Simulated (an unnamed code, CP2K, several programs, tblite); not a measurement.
Energy against volume for ZnS built on the NiAs prototype, at fixed shape and fractional coordinates, computed by several methods (PBE and r2SCAN, where shown, with plane waves in the unnamed code); the cell shown is that of r2SCAN. With free coordinates or axes held, a curve is too stiff, and on another method's shape its minimum isn't the method's own volume. The symmetry is P6_3/mmc (No. 194, hexagonal); conventional cell a = 3.590 Å, c = 5.880 Å, 16.40 Å³ an atom. Zn is surrounded by 6 S at 2.54 Å; S is surrounded by 6 Zn at 2.54 Å. The cell comes from a prototype generator: it can be a known phase or a hypothetical one. Spin polarisation is off. Energies count from each curve's lowest point; fits are third-order Birch-Murnaghan.

```xyz
4
Lattice="3.5896 0.0000 0.0000 -1.7948 3.1087 0.0000 0.0000 0.0000 5.8800" Properties=species:S:1:pos:R:3 pbc="T T T"
Zn    0.0000    0.0000    0.0000
Zn    0.0000    0.0000    2.9400
S     0.0000    2.0725    1.4700
S     1.7948    1.0362    4.4100
```

GFN1-xTB (tblite), on the shape of the cell shown, as a cluster of 72 atoms at the zone centre:
```
V (Å³/atom)  E (meV/atom)
     14.435        311.73
     15.419        168.26
     16.404         77.28
     17.388         24.11
     18.372          0.00
```
This method gives a far smaller gap than DFT in a full basis, or none.
The lowest point is an end point, so the minimum isn't bracketed.

light PBE (260 eV, its own mesh), on the shape of the cell shown:

| V (Å³/atom) | E (meV/atom) |
| --- | --- |
| 15.091 | 86.71 |
| 15.747 | 40.37 |
| 16.404 | 15.31 |
| 17.060 | 0.00 |
| 17.716 | 14.98 |
| 18.372 | 24.09 |

The points scatter about a smooth fit, as a low cutoff and a light mesh can make them, so no fit is quoted.

Q: PBE, on the shape of its own relaxed cell, gives
```tsv
V (Å³/atom)	E (meV/atom)
15.809	18.52
16.313	4.44
16.818	0.00
17.322	3.72
17.827	14.37
```
What equilibrium volume and bulk modulus follow?

A: V₀ = 16.83 Å³ an atom and B₀ = 86 GPa.

Q: PBE/SZV (CP2K), on the shape of the cell shown, gives
```
V (Å³/atom)  E (meV/atom)
     14.435        137.50
     15.419         38.35
     16.404          0.00
     17.388          7.87
     18.372         50.98
```
What equilibrium volume and bulk modulus follow?

A: V₀ = 16.70 Å³ an atom and B₀ = 117 GPa.

GFN2-xTB (tblite), on the shape of the cell shown, as a cluster of 72 atoms at the zone centre:

| V (Å³/atom) | E (meV/atom) |
| --- | --- |
| 14.435 | 141.76 |
| 15.419 | 66.62 |
| 16.404 | 24.34 |
| 17.388 | 0.00 |
| 18.372 | 3.35 |

This method gives a far smaller gap than DFT in a full basis, or none.
The points scatter about a smooth fit, so no fit is quoted.

Wall times, where recorded: PBE single point in the unnamed code (11 runs, 4 atoms), 0.82 to 2.1 s each on 2 threads. They ran on Arm Neoverse N1. Each time covers all that its run computed. The hosts were shared, so the times are rough. The unnamed code was a development build.
